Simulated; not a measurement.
This Sc₃Al₂N₅ structure is the end of a relaxation. The cell was found from a structure generator's guess, not taken from experiment.

These are results of DFT PBE, scalar-relativistic, plane waves, PAW, not measurements. Cutoff 420 eV, Γ-centred mesh, Gaussian smearing, no spin polarisation.

```
CELL_PARAMETERS angstrom
1.54176 0.89014 12.48170
-1.54176 0.89014 12.48170
0.00000 -1.78027 12.48170
ATOMIC_POSITIONS crystal
Sc 0.29797 0.29797 0.29797
Sc 0.50000 0.50000 0.50000
Sc 0.70203 0.70203 0.70203
Al 0.89905 0.89905 0.89905
Al 0.10095 0.10095 0.10095
N 0.59603 0.59603 0.59603
N 0.20199 0.20199 0.20199
N 0.79801 0.79801 0.79801
N 0.40397 0.40397 0.40397
N 0.00000 0.00000 0.00000
```

Energies over the elements count from the elements' standard structures at the same level (N₂ as a molecule), with no fitted energy shifts.

Question: What space group does it have?

Answer: R-3m (No. 166), with Sc and Al ordered on rock salt sites. Conventional cell: a = 3.084 Å, c = 37.445 Å. Sc on a site of symmetry 3m is surrounded by 6 N at 2.22 Å, 3 Al at 3.03 Å and 9 Sc at 3.08–3.19 Å; Sc on a site of symmetry -3m has 6 N at 2.22 Å, 6 Al at 3.04 Å and 6 Sc at 3.08 Å; around Al lie 6 N at 2.11 Å and 6 Sc at 3.03–3.04 Å; N on a site of symmetry 3m has 3 Al at 2.11 Å and 3 Sc at 2.22 Å; 2 more sites not described.

Question: How far does it lie from the elements in energy?

Answer: −1.541 eV/atom. It lies below the elements, which doesn't yet make it stable against other compounds or structures.

Question: Is it a metal?

Answer: No, the gap on the 12×12×12 mesh is 0.52 eV.

The last run used a 12×12×12 mesh for its 10-atom cell and Gaussian smearing of 0.02 eV. Kohn–Sham gaps at this level usually fall short of measured ones. A structure relaxed within its symmetry needn't be a true minimum.

Wall-clock times with 10 atoms in the input, where recorded: PBE single point, 7 s; PBE cell relaxation (2 runs), 57 s to 1.7 min each. They ran on 4 threads of Intel Xeon at 2.5 GHz (Skylake/Cascade Lake). Launch command: `dft run input.yaml --threads 4 --pin off --max-ram 8192MiB --backend cpu --events-out ev --progress --plain --runs-dir out`. This isn't a like-for-like benchmark. The hosts were shared, and the program was a development build.
